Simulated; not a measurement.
**YTe (zincblende structure)**

Level of theory: DFT, r²SCAN, scalar-relativistic, no spin polarisation; plane waves to 500 eV with PAW datasets, Γ-centred 8×8×8 mesh, 0.05 eV Gaussian smearing. The datasets are the program's generated set soft_2.

Space group F-43m (No. 216). a = 6.850 Å, b = 6.850 Å, c = 6.850 Å, α = 90.00°, β = 90.00°, γ = 90.00°
```tsv
atom	site	symmetry	x	y	z
Y	4a	-43m	0.0000	0.0000	0.0000
Te	4d	-43m	0.2500	0.2500	0.7500
```

This is a trial structure; measured cells of the compound in the Crystallography Open Database are in space group Fm-3m (rock salt).

The cell above was scaled in volume, its shape and atoms being fixed by the lattice's symmetry. Energies are counted from the cell above.

The cell is relaxed to zero pressure at this level.

```tsv
V (Å³/atom)	ΔE (meV/atom)	P from the stress (GPa)
38.574	9.31	1.92
39.378	2.25	0.91
40.181	0.00	0.00
40.985	2.10	-0.82
41.789	8.15	-1.57
42.994	23.74	-2.54
```

Q: Do the energies and the pressures agree? Compare −ΔE/ΔV between neighbouring points (1 meV/Å³ = 0.1602 GPa) with the mean of their pressures.

A: 
| interval (Å³/atom) | −ΔE/ΔV (GPa) | mean P (GPa) |
| --- | --- | --- |
| 38.57 to 39.38 | 1.4 | 1.4 |
| 39.38 to 40.18 | 0.4 | 0.5 |
| 40.18 to 40.99 | -0.4 | -0.4 |
| 40.99 to 41.79 | -1.2 | -1.2 |
| 41.79 to 42.99 | -2.1 | -2.1 |
They differ by 0.02 GPa at most.

Q: What do the two routes give for V0, B0 and B0′?

A: A third-order Birch–Murnaghan fit of the energies: V0 = 40.18 Å³/atom, B0 = 43 GPa, B0′ = 4.1. A polynomial of P in ln V, with B = −dP/d ln V at P = 0: V0 = 40.18 Å³/atom, B0 = 43 GPa, B0′ = 4.1.

B0·V0 = 43.4 GPa × 40.18 Å³ = 10.87 eV/atom sets the scale: near the minimum ΔE ≈ ½ B0 V0 x², with x = V/V0 − 1, and a pressure of 0.4 GPa squeezes the volume by about 1 %. At the ends of the curve: x = −4.0 % predicts 8.7 meV/atom and the run gives 9.3; x = +7.0 % predicts 26.7 meV/atom and the run gives 23.7. The curve is steeper than the parabola on the compressed side and flatter on the expanded side: the bulk modulus rises with pressure.

These numbers lack spin–orbit coupling. The cell is a metal with an odd number of electrons, and spin polarisation wasn't tried.

Time and hardware: 6 of the runs behind this (r2SCAN single point; inputs of 2 atoms) took 5.2 to 33 s of wall time each (median 5.5 s), on 2 threads of Arm Neoverse V1. Launch command: `dft run input.yaml --threads 2 --pin off --max-ram 2662MiB --backend cpu --events-out ev --progress --plain --runs-dir out`. The hosts were shared with other jobs. The program was a development build.
